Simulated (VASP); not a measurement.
Set up this calculation in VASP 6.6.1, as the native input.

```
Task                   : single point
Functional             : r2SCAN
Potentials or basis    : VASP PAW PBE potentials, release 64 (Ir)
Cutoff                 : 520 eV
k mesh                 : 6 × 6 × 6
Occupations            : gaussian, width 0.1 eV
Spin                   : no spin polarisation
Dipole correction      : no
Further INCAR settings : ALGO = Normal; EDIFF = 1e-06; NBANDS = 16
```

Crystal: Ir.

```
Ir
1.0
     1.66994    0.96414    3.09670
    -1.66994    0.96414    3.09670
     0.00000   -1.92828    3.09670
Ir
2
Direct
  0.22754 0.22754 0.22754
  0.77246 0.77246 0.77246
```

The cell was built by a generator and needn't be a form met in nature.

The input as run:

POSCAR

```
Ir
1.0
    1.6699399464      0.9641402776      3.0967034164
   -1.6699399464      0.9641402776      3.0967034164
    0.0000000000     -1.9282805552      3.0967034164
Ir
2
Direct
    0.2275400000      0.2275400000      0.2275400000
    0.7724600000      0.7724600000      0.7724600000
```

INCAR.step1

```
PREC     = Accurate       # precision mode
ENCUT    = 520            # plane-wave cutoff, eV
ISMEAR   = 0              # smearing method
SIGMA    = 0.1            # smearing width, eV
LREAL    = False          # projectors in reciprocal space
LASPH    = True           # aspherical terms in the spheres
NELM     = 80             # most SCF steps
NBANDS   = 16             # bands
GGA      = PE             # functional
ALGO     = Normal         # electronic algorithm
EDIFF    = 1E-4           # SCF threshold, eV
LWAVE    = True           # write WAVECAR
LCHARG   = False          # write CHGCAR
```

INCAR.step2

```
PREC     = Accurate       # precision mode
ENCUT    = 520            # plane-wave cutoff, eV
EDIFF    = 1E-6           # SCF threshold, eV
ISMEAR   = 0              # smearing method
SIGMA    = 0.1            # smearing width, eV
LREAL    = False          # projectors in reciprocal space
LASPH    = True           # aspherical terms in the spheres
NELM     = 80             # most SCF steps
ALGO     = Normal         # electronic algorithm
ISIF     = 2              # what is computed and relaxed
LWAVE    = False          # write WAVECAR
LCHARG   = True           # write CHGCAR
METAGGA  = R2SCAN         # meta-GGA
LMIXTAU  = True         
LELF     = True           # ELF
LVHAR    = True         
NBANDS   = 16             # bands
ISTART   = 1
```

KPOINTS

```
Automatic mesh
0
Gamma
  6 6 6
```

Potentials or basis: VASP PAW PBE potentials, release 64 (Ir).

Launch:

```console
$ cat potpaw_PBE.64/Ir/POTCAR > POTCAR
$ cp INCAR.step1 INCAR
$ mpirun -np 1 vasp_std > vasp.out
$ cp INCAR.step2 INCAR
$ mpirun -np 1 vasp_std > vasp.out
```

It gave:

- Pressure: 68.8 GPa
- Largest force: 5.945 eV/Å
- Band gap on the k mesh: none (metal or under the smearing width)

Caveat: the k mesh is coarse (spacing up to 0.38 Å⁻¹), so the values aren't converged; the pressure on the cell as given is tens of GPa; the PAW data sets were made with another functional, which shifts forces and pressure a little.

Run time: 38 s on 1 thread of Intel(R) Xeon(R) 6975P-C (Granite Rapids) (shared host), peak memory 0.16 GiB.
